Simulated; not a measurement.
Computed with DFT PBE, scalar-relativistic, plane waves, PAW. All cells share a 420 eV cutoff and Γ-centred k meshes spaced about 0.3 Å⁻¹ or finer (0.25 for metals, 2π included). No spin polarisation in the final relaxations.

These are static total energies at zero pressure. All come from trial cells, and lower structures may exist.

Question: These unrelaxed guesses for Sr₄Ta₂O are each relaxed within their symmetry. Order them by the energy at which they end, lowest first.
A.

```
Sr Ta O
1.0
     3.40000    0.00000    0.00000
     0.00000    3.40000    0.00000
     0.00000    0.00000   27.20000
Sr Ta O
8 4 2
Direct
  0.00000 0.50000 0.65100
  0.50000 0.00000 0.55150
  0.00000 0.50000 0.84400
  0.50000 0.00000 0.75400
  0.50000 0.00000 0.15600
  0.00000 0.50000 0.24600
  0.50000 0.00000 0.34900
  0.00000 0.50000 0.44850
  0.50000 0.00000 0.91700
  0.00000 0.50000 0.08300
  0.00000 0.50000 0.97240
  0.50000 0.00000 0.02760
  0.50000 0.00000 0.84400
  0.00000 0.50000 0.15600
```

B.

```
Sr Ta O
1.0
     3.40000    0.00000    0.00000
     0.00000    3.40000    0.00000
     0.00000    0.00000   13.60000
Sr Ta O
4 2 1
Direct
  0.50000 0.50000 0.00000
  0.00000 0.00000 0.18000
  0.00000 0.00000 0.58500
  0.50000 0.50000 0.38500
  0.00000 0.00000 0.85500
  0.50000 0.50000 0.75000
  0.00000 0.00000 0.00000
```

C.

```
Sr Ta O
1.0
     3.40000    0.00000    0.00000
     0.00000    3.40000    0.00000
     0.00000    0.00000   27.30000
Sr Ta O
8 4 2
Direct
  0.50000 0.00000 0.36600
  0.00000 0.50000 0.45400
  0.00000 0.50000 0.63400
  0.50000 0.00000 0.54600
  0.00000 0.50000 0.83150
  0.50000 0.00000 0.16850
  0.00000 0.50000 0.26700
  0.50000 0.00000 0.73300
  0.00000 0.50000 0.97250
  0.50000 0.00000 0.91760
  0.50000 0.00000 0.02750
  0.00000 0.50000 0.08240
  0.50000 0.00000 0.45400
  0.00000 0.50000 0.54600
```

Answer: A (ends in P4/nmm, 0 meV/atom), C (ends in P4/nmm, 42 meV/atom), B (ends in P4mm, 93 meV/atom).

Spin–orbit coupling, which can matter for Ta, is left out. Cells relaxed within their symmetry can be saddle points. Some structure types and database cells were kept out of the candidates from the start, so a known form may be missing.

Timing: 6 of the runs behind this (PBE cell relaxation; inputs of 7 to 14 atoms) took 31 s to 2.6 min of wall time each (median 93 s), on one thread of Intel Xeon 6975P-C (Granite Rapids). Launch command: `dft run input.yaml --threads 1 --pin off --max-ram 2560MiB --backend cpu --events-out ev --progress --plain --runs-dir out`. The hosts were shared with other jobs. The program was a development build.
